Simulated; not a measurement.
# Notes on SnSe

```
Se Sn
1.0
     0.00000    3.06245    3.06245
     3.06245    0.00000    3.06245
     3.06245    3.06245    0.00000
Se Sn
1 1
Cartesian
  3.0625 3.0625 3.0625
  0.0000 0.0000 0.0000
```

Level: PBE, no spin polarisation; 420 eV; 10×10×10 Γ-centred mesh; fermi-dirac occupations (width 0.1 eV); the program, fixed geometry.

Question: Is it stable against the elements?

Answer: -0.43 eV an atom against the elements' usual phases (free molecules for gases, crystals otherwise, with no correction for O₂ or N₂), so it is bound against them; other compounds may still compete. Relaxing would lower it.

Question: What does the stress say?

Answer: The pressure is -1.4 GPa (compression positive), so with the atoms held at these fractions the cell would first shrink.

Question: Which orbitals make up the band edges?

Answer: Within 0.7 eV of the edges, the states project mainly on Se p (51 %), Sn s (23 %) and Sn p (22 %) below the gap and on Sn p (69 %) and Se p (14 %) above it.

Question: Describe some of the short contacts.

Answer: Se–Sn at 3.06 Å: least valence density 0.21 e/Å³ and ELF 0.34 there. These are pseudo-fields; inside the PAW spheres they differ from the all-electron ones.

Question: What is the band gap?

Answer: The gap is 0.20 eV, direct at the points sampled.

Origin: a known structure type with other elements, at an estimated volume, so it need not be a known compound. Caveats: no spin-orbit coupling, which can shift this gap by tenths of an eV; the mesh misses a band edge that the path finds.

Cost: the run behind this (2 atoms in its input) took 9.6 s of wall time on one thread (processor not recorded). The program was a development build.
